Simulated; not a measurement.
All numbers below come from DFT PBE, scalar-relativistic, plane waves, PAW. Settings: cutoff 420 eV, Γ-centred meshes spaced at most about 0.3 Å⁻¹, and about 0.25 Å⁻¹ or finer for metals (2π included), Gaussian smearing. No spin polarisation in the final relaxations.

These are static total energies at zero pressure. All come from trial cells, and lower structures may exist.

Question: These unrelaxed guesses for Ta2F are each relaxed within their symmetry. Order them by the energy at which they end, lowest first.
1.

```cif
data_structure
_symmetry_space_group_name_H-M 'Cmmm'
_symmetry_Int_Tables_number 65
_cell_length_a 3.5324
_cell_length_b 4.1212
_cell_length_c 6.2481
_cell_angle_alpha 90.000
_cell_angle_beta 90.000
_cell_angle_gamma 90.000
_cell_volume 90.96
loop_
_atom_site_label
_atom_site_type_symbol
_atom_site_symmetry_multiplicity
_atom_site_Wyckoff_symbol
_atom_site_fract_x
_atom_site_fract_y
_atom_site_fract_z
_atom_site_occupancy
Ta1 Ta 4 l 0.50000 0.00000 0.21771 1
F1 F 2 b 0.50000 0.00000 0.00000 1
```

2.

```cif
data_structure
_symmetry_space_group_name_H-M 'R-3m:H'
_symmetry_Int_Tables_number 166
_cell_length_a 3.2060
_cell_length_b 3.2060
_cell_length_c 16.3439
_cell_angle_alpha 90.000
_cell_angle_beta 90.000
_cell_angle_gamma 120.000
_cell_volume 145.48
loop_
_atom_site_label
_atom_site_type_symbol
_atom_site_symmetry_multiplicity
_atom_site_Wyckoff_symbol
_atom_site_fract_x
_atom_site_fract_y
_atom_site_fract_z
_atom_site_occupancy
Ta1 Ta 6 c 0.66667 0.33333 0.07308 1
F1 F 3 a 0.00000 0.00000 0.00000 1
```

3.

```cif
data_structure
_symmetry_space_group_name_H-M 'C2'
_symmetry_Int_Tables_number 5
_cell_length_a 6.3987
_cell_length_b 3.4583
_cell_length_c 4.1818
_cell_angle_alpha 90.000
_cell_angle_beta 91.588
_cell_angle_gamma 90.000
_cell_volume 92.50
loop_
_atom_site_label
_atom_site_type_symbol
_atom_site_symmetry_multiplicity
_atom_site_Wyckoff_symbol
_atom_site_fract_x
_atom_site_fract_y
_atom_site_fract_z
_atom_site_occupancy
Ta1 Ta 4 c 0.89097 0.87689 0.84024 1
F1 F 2 b 0.00000 0.24622 0.50000 1
```

4.

```cif
data_structure
_symmetry_space_group_name_H-M 'P-3m1'
_symmetry_Int_Tables_number 164
_cell_length_a 3.1168
_cell_length_b 3.1168
_cell_length_c 5.1420
_cell_angle_alpha 90.000
_cell_angle_beta 90.000
_cell_angle_gamma 120.000
_cell_volume 43.26
loop_
_atom_site_label
_atom_site_type_symbol
_atom_site_symmetry_multiplicity
_atom_site_Wyckoff_symbol
_atom_site_fract_x
_atom_site_fract_y
_atom_site_fract_z
_atom_site_occupancy
Ta1 Ta 2 d 0.33333 0.66667 0.25000 1
F1 F 1 a 0.00000 0.00000 0.00000 1
```

Answer: 3 (ends in C2/m, 0 meV/atom), 2 (ends in R-3m, anti-cadmium chloride type, 118 meV/atom), 4 (ends in P-3m1, anti-cadmium iodide type, 223 meV/atom), 1 (ends in Cmmm, 242 meV/atom).

These runs have no spin–orbit coupling, which can matter for Ta. In C2/m, R-3m, P-3m1, Cmmm an odd number of electrons in the primitive cell allows no gap without spin; a larger cell or a magnetic state could open one. Cells relaxed within their symmetry can be saddle points. Some structure types and database cells were kept out of the candidates from the start, so a known form may be missing.

Run times: 4 of the runs behind this (PBE cell relaxation; inputs of 3 atoms) took 52 s to 2.5 min of wall time each, on one thread of Intel Xeon Platinum 8488C (Sapphire Rapids). Launch command: `dft run input.yaml --threads 1 --pin off --max-ram 2560MiB --backend cpu --events-out ev --progress --plain --runs-dir out`. The hosts were shared, and the program was a development build.
